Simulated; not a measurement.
Computed with DFT PBE, scalar-relativistic, plane waves, PAW. All cells share a 420 eV cutoff and Γ-centred k meshes spaced at most about 0.3 Å⁻¹ (about 0.25 or finer for metals, 2π included). No spin polarisation.

Each guess is relaxed in cell and atoms at zero pressure, on a coarse mesh first where it starts far from rest and then on a converged one. The steps can't lower the symmetry of the start, but it can rise. Energies are static (0 K, no zero-point motion).

Two unrelaxed guesses for AlSe₄:

A.

```yaml
crystal:
  lattice:
    - [-3.13622, 3.13622, 3.13622]
    - [3.13622, -3.13622, 3.13622]
    - [3.13622, 3.13622, -3.13622]
  atoms:
    - { symbol: Al, position: [0.00000, 0.00000, 0.00000] }
    - { symbol: Se, position: [0.50000, 0.50000, 0.50000] }
    - { symbol: Se, position: [0.50000, 0.00000, 0.00000] }
    - { symbol: Se, position: [0.00000, 0.00000, 0.50000] }
    - { symbol: Se, position: [0.00000, 0.50000, 0.00000] }
```

B.

```yaml
crystal:
  lattice:
    - [-3.14097, 3.14097, 3.32634]
    - [3.14097, -3.14097, 3.32634]
    - [3.14097, 3.14097, -3.32634]
  atoms:
    - { symbol: Al, position: [0.00000, 0.00000, 0.00000] }
    - { symbol: Se, position: [0.52981, 0.47019, 0.50000] }
    - { symbol: Se, position: [0.97019, 0.02981, 0.50000] }
    - { symbol: Se, position: [0.02981, 0.52981, 0.05961] }
    - { symbol: Se, position: [0.47019, 0.97019, 0.94039] }
```

Problem. Which guess leads to the lower structure, and by how much?

Solution. B ends lower, by 158 meV/atom. A: Im-3m at 24.7 Å³/atom → Im-3m at 23.4 Å³/atom; B: I422 at 26.3 Å³/atom → I4/mmm at 24.1 Å³/atom. Counting Se atoms around Al (those within 1.25 times the shortest such distance or 1.15 times the sum of covalent radii, 1.27 where that leaves under three), the end of A and the end of B both have Al 8. End of A. Conventional cell: a = 6.160 Å. Al is surrounded by 8 Se at 2.67 Å; Se is surrounded by 2 Al at 2.67 Å and 6 Se at 3.08 Å. End of B. Conventional cell: a = 5.634 Å, c = 7.584 Å. Al has 8 Se at 2.75 Å; Se has 2 Al at 2.75 Å and 4 Se at 2.82 Å.

Ends held by symmetry can be saddle points. In I4/mmm, Im-3m an odd number of electrons in the primitive cell allows no gap without spin; a larger cell or a magnetic state could open one.
